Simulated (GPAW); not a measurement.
Input of a GPAW 26.7.0 run:

File run.py:

```python
import numpy as np
from ase import Atoms
from ase.units import Ha
from gpaw import PW
from gpaw.dft import DFT
from gpaw.hubbard import aoom

atoms = Atoms(['Ti', 'O'],
              cell=[[2.70834008, 0.0, 0.0],
                    [0.0, 2.70834008, 0.0],
                    [0.0, 0.0, 2.70834008]],
              scaled_positions=[[0.0, 0.0, 0.0],
                                [0.5, 0.5, 0.5]],
              pbc=True)
atoms.set_initial_magnetic_moments([2.0, 0.0])

def hold(setup, l, U, n_smm):
    """Build the Hubbard potential of this atom from a typed occupation matrix."""
    free = setup.hubbard_u.calculate

    def calculate(setup, D_sii):
        energy, dH_sii = free(setup, D_sii)
        m = 2 * l + 1
        first = np.cumsum([0] + [2 * x + 1 for x in setup.l_j])
        blocks = [slice(first[j], first[j] + m) for j, x in enumerate(setup.l_j) if x == l]
        for s, n_mm in enumerate(n_smm):
            _, V_ii = aoom(D_sii[s], l, setup.l_j, setup.n_j, setup.N0_q)
            for i1 in blocks:
                for i2 in blocks:
                    V_ii[i1, i2] *= U / Ha / 2 * (np.eye(m) - 2 * np.array(n_mm))
            dH_sii[s] = V_ii
        return energy, dH_sii

    setup.hubbard_u.calculate = calculate
    return free

# occupation matrices [spin][m][m'] in real spherical harmonics, m = -l ... l
start = {
    0: [[[0.1431, -0.0661, 0.2758, -0.1597, 0.129],
         [-0.0661, 0.1789, -0.0616, -0.1124, -0.3551],
         [0.2758, -0.0616, 0.561, -0.3906, 0.1174],
         [-0.1597, -0.1124, -0.3906, 0.4122, 0.227],
         [0.129, -0.3551, 0.1174, 0.227, 0.7048]],
        [[0.0, 0.0, 0.0, 0.0, 0.0],
         [0.0, 0.0, 0.0, 0.0, 0.0],
         [0.0, 0.0, 0.0, 0.0, 0.0],
         [0.0, 0.0, 0.0, 0.0, 0.0],
         [0.0, 0.0, 0.0, 0.0, 0.0]]],
}

dft = DFT(atoms,
          mode=PW(600),
          xc='LDA',
          kpts={'size': (7, 7, 7), 'gamma': True},
          occupations={'name': 'methfessel-paxton', 'order': 0, 'width': 0.05},
          setups={0: ':d,2.0'},
          nbands=21,
          convergence={'density': 0.0001, 'energy': 1e-05},
          maxiter=120,
          symmetry={'point_group': False},
          converge=False,
          txt='gpaw.txt')
free = {a: hold(dft.setups[a], l, 2, start[a]) for a, l in {0: 2}.items()}
dft.converge(steps=12)
for a, calculate in free.items():
    dft.setups[a].hubbard_u.calculate = calculate
dft.converge()
print(f'Energy: {dft.calculate_energy():.6f} eV')
print('Forces (eV/A):')
print(dft.calculate_forces().round(4))
print('Stress (eV/A^3):', dft.calculate_stress().round(6))
print('Moments:', dft.magmoms()[1][:, 2].round(3))
dft.write_converged()
dft.write_gpw_file('gs.gpw')
for a, l in {0: 2}.items():
    setup = dft.setups[a]
    for s, D_ii in enumerate(dft.density.D_asii[a]):
        n_mm = aoom(D_ii, l, setup.l_j, setup.n_j, setup.N0_q)[0]
        print(f'atom {a} spin {s} trace {n_mm.trace():.4f} eigenvalues', *np.linalg.eigvalsh(n_mm).round(3))
        np.savetxt(f'occupation-{a}-{s}.dat', n_mm, fmt='%8.4f')
```

Potentials or basis: the program's PAW data sets (release 1.2.1) made for this functional, pw.

Run with:

```console
$ OMP_NUM_THREADS=1 python run.py
```

Question: Estimate the band gap on the k mesh.

Answer: None (metal or under the smearing width).

Question: Predict the net moment.

Answer: 0.18 μB per cell.

Question: Estimate the site moments.

Answer: Ti +0.13; O +0.01 μB.

Question: What does it give for the pressure?

Answer: -29.9 GPa.

Eigenvalues of the final occupation matrices:
```tsv
site	spin	trace	eigenvalues
atom 1 	1	1.22	0.07 0.07 0.07 0.51 0.51
atom 1 	2	1.03	0.07 0.07 0.07 0.42 0.42
```

Caveat: the cutoff is short for stress and forces, so pressures can be off by a GPa or more; the occupation matrix was held by a function in the script for the first cycles and then freed; the end state hangs on it; the pressure on the cell as given is tens of GPa. The state reached can hang on the start; a lower one may exist.

Cost: the GPAW run behind this (2 atoms in its input) took 6.9 min (wall time) on one thread of Intel Xeon at 2.7 GHz. The host was shared with other jobs, which can slow a run.
